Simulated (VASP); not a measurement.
Input of a VASP 6.6.1 run:

File INCAR:

```
PREC = Normal ; ENCUT = 520
EDIFF = 1E-4 ; ISMEAR = 0
SIGMA = 0.15 ; LREAL = False
LASPH = True ; NELM = 60
ALGO = Fast ; ISIF = 3
LWAVE = False ; LCHARG = False
GGA = PE ; IBRION = 2
NSW = 24 ; EDIFFG = -0.08
```

The input KPOINTS:

```
Automatic mesh
0
Gamma
  6 6 6
```

Contents of POSCAR:

```
MgZn2O3
1.0
   -1.5494768500      1.5494768500      6.5788418900
    1.5494768500     -1.5494768500      6.5788418900
    1.5494768500      1.5494768500     -6.5788418900
Mg Zn O
1 2 3
Direct
    0.0000000000      0.0000000000      0.0000000000
    0.3333300000      0.3333300000      0.0000000000
    0.6666700000      0.6666700000      0.0000000000
    0.5000000000      0.5000000000      0.0000000000
    0.8333300000      0.8333300000      0.0000000000
    0.1666700000      0.1666700000      0.0000000000
```

Potentials or basis: VASP PAW PBE potentials, release 64 (Mg, Zn, O).

Run with:

```sh
$ cat potpaw_PBE.64/Mg/POTCAR potpaw_PBE.64/Zn/POTCAR potpaw_PBE.64/O/POTCAR > POTCAR
$ mpirun -np 1 vasp_std > vasp.out
```

Question: What does it give for the space group after relaxing (to 0.05 Å)?

Answer: I4/mmm (No. 139).

Question: Estimate the relaxed cell.

Answer: a = 6.807 Å, b = 6.807 Å, c = 6.807 Å, α = 154.13°, β = 154.13°, γ = 36.91°.

Question: What does it give for the band gap on the k mesh?

Answer: 1.39 eV, indirect (least direct gap 2.42 eV).

Question: What does it give for the relaxed volume?

Answer: 9.99 Å³/atom.

Final structure:
```cif
data_structure
_symmetry_space_group_name_H-M 'P 1'
_symmetry_Int_Tables_number 1
_cell_length_a 6.8075
_cell_length_b 6.8075
_cell_length_c 6.8075
_cell_angle_alpha 154.132
_cell_angle_beta 154.132
_cell_angle_gamma 36.907
_cell_volume 59.97
loop_
_atom_site_label
_atom_site_type_symbol
_atom_site_fract_x
_atom_site_fract_y
_atom_site_fract_z
_atom_site_occupancy
Mg1 Mg 0.00000 0.00000 0.00000 1
Zn1 Zn 0.33278 0.33278 0.00000 1
Zn2 Zn 0.66722 0.66722 0.00000 1
O1 O 0.50000 0.50000 0.00000 1
O2 O 0.83445 0.83445 0.00000 1
O3 O 0.16555 0.16555 0.00000 1
```

Caveat: the k mesh is coarse (spacing up to 0.48 Å⁻¹), so the values aren't converged. Expect the measured gap to be larger: semilocal functionals such as PBE lack the derivative discontinuity.

Cost: the PBE cell relaxation behind this (6 atoms in its input) took 2.7 min (wall time) on one MPI rank of AMD EPYC 9R45 (Zen 5). The host was shared, so the time is rough.
